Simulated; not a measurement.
# GaN: the cost of one run

Method: DFT PBE+D3(BJ), scalar-relativistic, plane waves, PAW.

4 further runs of the same task are left out: 4 set aside as unsound or not needed.

### 1 The structure to begin with

The structure is monoclinic, space group C2 (No. 5). The conventional cell has a = 3.207 Å, b = 5.554 Å, c = 17.500 Å, α = 90.00°, β = 90.00°, γ = 90.00°. Around Ga (site symmetry 1) lie 3 N at 1.85 Å. N (site symmetry 1) is surrounded by 3 Ga at 1.85 Å.

Coordinates:

```cif
data_structure
_symmetry_space_group_name_H-M 'P 1'
_symmetry_Int_Tables_number 1
_cell_length_a 3.2066
_cell_length_b 3.2066
_cell_length_c 17.5000
_cell_angle_alpha 90.000
_cell_angle_beta 90.000
_cell_angle_gamma 120.000
_cell_volume 155.83
loop_
_atom_site_label
_atom_site_type_symbol
_atom_site_fract_x
_atom_site_fract_y
_atom_site_fract_z
_atom_site_occupancy
Ga1 Ga 0.33333 0.66667 0.25714 1
N1 N 0.66667 0.33333 0.25714 1
Ga2 Ga 0.50000 0.66667 0.45714 1
N2 N 0.83333 0.33333 0.45714 1
```

This is the geometry of the first run shown, built on a cell relaxed beforehand with the same method.

### 2 Plan of the line

Atoms count from 1 in the order of the input.

The upper layer of a bilayer is slid along a line and lifted, both layers rigid.

- slide of the upper layer along the first surface vector, from Ga3 above Ga1: 6 values from 0.00 to 2.67 Å, periodic
- distance between the facing planes of atoms: 6 values from 3.50 to 5.30 Å

Nothing else is relaxed. Energies count from the two layers apart. Points are written as (first, second).

### 3 Grid point (0.53 Å, 3.50 Å)

The cell repeats along c, and a dipole correction in the vacuum removes the field between the copies.

Input file input.yaml:

```yaml
crystal:
  lattice:
    - [3.2065728684, 0.0, 0.0]
    - [-1.6032864342, 2.7769735631, 0.0]
    - [0.0, 0.0, 17.5]
  atoms:
    - { symbol: Ga, position: [0.3333333333, 0.6666666667, 0.2571428571] }
    - { symbol: "N", position: [0.6666666667, 0.3333333333, 0.2571428571] }
    - { symbol: Ga, position: [0.5, 0.6666666667, 0.4571428571] }
    - { symbol: "N", position: [0.8333333333, 0.3333333333, 0.4571428571] }
basis:
  ecutwfc: 420
kpoints:
  mp_grid: { grid: [9, 9, 1] }
hamiltonian:
  xc: pbe
  pseudopotentials: { kind: paw, paw: { folder: soft_1 } }
  dispersion: d3bj
scf:
  occupations: { method: gaussian, width: 0.05 }
output:
  forces: true
  eigenvalues: true
efield:
  axis: 3
  dipole_correction: true
  ramp_width: 0.04
```

On the command line:

```bash
$ dft run input.yaml --threads 1 --pin off --max-ram 3072MiB --backend cpu --events-out ev --progress --plain --runs-dir out
```

Q: Estimate wall time and peak memory on 1 thread of AMD EPYC 7R43 (Zen 3), shared host.

About 28 s, with a peak of 0.46 GiB.
